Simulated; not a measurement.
The cell is an ordered 4-atom cell of B2AsN on the zincblende lattice (P-4m2); cell and atoms were relaxed with r2SCAN. Space group P-4m2 (No. 115), tetragonal; conventional cell a = 2.989 Å, c = 4.274 Å, 9.54 Å³ an atom. N is surrounded by 4 B at 1.72 Å; B is surrounded by 2 N at 1.72 Å and 2 As at 1.97 Å; As is surrounded by 4 B at 1.97 Å.

```yaml
crystal:
  lattice:
    - [2.98865, 0.00000, 0.00000]
    - [0.00000, 2.98865, 0.00000]
    - [0.00000, 0.00000, 4.27447]
  atoms:
    - { symbol: N, position: [0.00000, 0.00000, 0.00000] }
    - { symbol: B, position: [0.00000, 0.50000, 0.80135] }
    - { symbol: As, position: [0.50000, 0.50000, 0.50000] }
    - { symbol: B, position: [0.50000, 0.00000, 0.19865] }
```

3 runs of the program on this cell differ in the functional (and in the settings that go with it). Levels are in eV from each run's valence top; v1 is the last filled band, c1 the first empty one.

Run A, mean stress -2.3 GPa (compression positive):

| point | v5 | v3 | v1 | c1 | c2 | c3 |
| --- | --- | --- | --- | --- | --- | --- |
| Γ | -6.91 | -1.46 | 0.00 | 0.76 | 3.71 | 5.10 |
| X | -8.69 | -6.62 | -0.87 | 4.42 | 5.35 | 6.13 |
| M | -10.88 | -5.99 | -4.70 | 1.98 | 2.06 | 3.44 |

Run B, mean stress +2.6 GPa (compression positive):

| point | v5 | v3 | v1 | c1 | c2 | c3 |
| --- | --- | --- | --- | --- | --- | --- |
| Γ | -6.31 | -1.32 | 0.00 | 0.00 | 2.80 | 4.08 |
| X | -7.98 | -6.07 | -0.81 | 3.28 | 4.38 | 5.02 |
| M | -9.85 | -5.49 | -4.32 | 1.12 | 1.29 | 2.59 |

Run C, mean stress 0.0 GPa (compression positive):

| point | v5 | v3 | v1 | c1 | c2 | c3 |
| --- | --- | --- | --- | --- | --- | --- |
| Γ | -6.61 | -1.40 | 0.00 | 0.17 | 3.13 | 4.39 |
| X | -8.29 | -6.42 | -0.85 | 3.66 | 4.75 | 5.40 |
| M | -10.37 | -5.76 | -4.60 | 1.44 | 1.56 | 2.83 |

**Question.** Match the runs to PBE, r2SCAN, HSE06.

**Answer.** A is HSE06, B is PBE, C is r2SCAN. In order of the gap: PBE 0, r2SCAN 0.17, HSE06 0.76 eV. The stress vanishes for r2SCAN, which relaxed the cell.

(Calculated; spin-unpolarised; the phase may be known or hypothetical.)

The runs are scalar-relativistic, without spin-orbit coupling.

The stress of a hybrid is loosely converged in these runs.

The meshes of the hybrids are coarse, so their gaps aren't converged to the digits shown.

Wall times with 4 atoms in the input: PBE band structure, 2.8 s; r2SCAN single point, 5.2 s; r2SCAN relaxation, 12 s; PBE relaxation, 14 s; HSE06 single point, 39 s. They ran on 2 threads (processor not recorded). Launch command: `dft run input.yaml --threads 2 --pin off --max-ram 2211MiB --backend cpu --events-out ev --progress --plain --runs-dir out`. This isn't a like-for-like benchmark. The program was a development build.
